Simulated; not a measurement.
# CaO: a single-point run

The task is a single-point run on CaO. The structure is shown as the input types it. The cell is built on a prototype (CsCl type) and needn't be the phase found in nature.

Computed with an electronic-structure code (density functional or hybrid calculation with the settings of its input, plane waves, unless a step's input says otherwise).

## 1. The system as given

The structure is cubic, space group Pm-3m (No. 221). Conventional cell: a = 2.903 Å, b = 2.903 Å, c = 2.903 Å, α = 90.00°, β = 90.00°, γ = 90.00°. Ca (site symmetry m-3m) has 8 O at 2.51 Å as nearest neighbours. O (site symmetry m-3m) is surrounded by 8 Ca at 2.51 Å.

Structure file:

```cif
data_structure
_symmetry_space_group_name_H-M 'Pm-3m'
_symmetry_Int_Tables_number 221
_cell_length_a 2.9032
_cell_length_b 2.9032
_cell_length_c 2.9032
_cell_angle_alpha 90.000
_cell_angle_beta 90.000
_cell_angle_gamma 90.000
_cell_volume 24.47
loop_
_atom_site_label
_atom_site_type_symbol
_atom_site_symmetry_multiplicity
_atom_site_Wyckoff_symbol
_atom_site_fract_x
_atom_site_fract_y
_atom_site_fract_z
_atom_site_occupancy
Ca1 Ca 1 a 0.00000 0.00000 0.00000 1
O1 O 1 b 0.50000 0.50000 0.50000 1
```

## 2. The calculation

Input file input.yaml:

```yaml
crystal:
  lattice:
    - [2.9032089683, 0.0, 0.0]
    - [0.0, 2.9032089683, 0.0]
    - [0.0, 0.0, 2.9032089683]
  atoms:
    - { symbol: Ca, position: [0.0, 0.0, 0.0] }
    - { symbol: O, position: [0.5, 0.5, 0.5] }
kpoints:
  mp_grid: { grid: [6, 6, 6] }
hamiltonian:
  xc: pbe
scf:
  occupations: { method: gaussian, width: 1.5 }
  n_extra_bands: 4
output:
  forces: true
  stress: true
  eigenvalues: true
```

The run is started by

```
$ dft run input.yaml --threads 4 --pin off --max-ram 3686MiB --backend cpu --events-out ev --progress --plain --runs-dir out
```

Q: Will this input give a usable result? If not, why, and what should change?

This run ends as converged. That alone doesn't make the input a sound one.

Look at the input: scf.occupations.width is 1.5. A smearing this wide moves electrons out of filled levels into empty ones.

To check: set scf.occupations.width to 0.05.

Time and hardware: two timed runs behind this (inputs of 2 atoms) took 1.3 s of wall time each, on 4 threads (processor not recorded). The program was a development build.
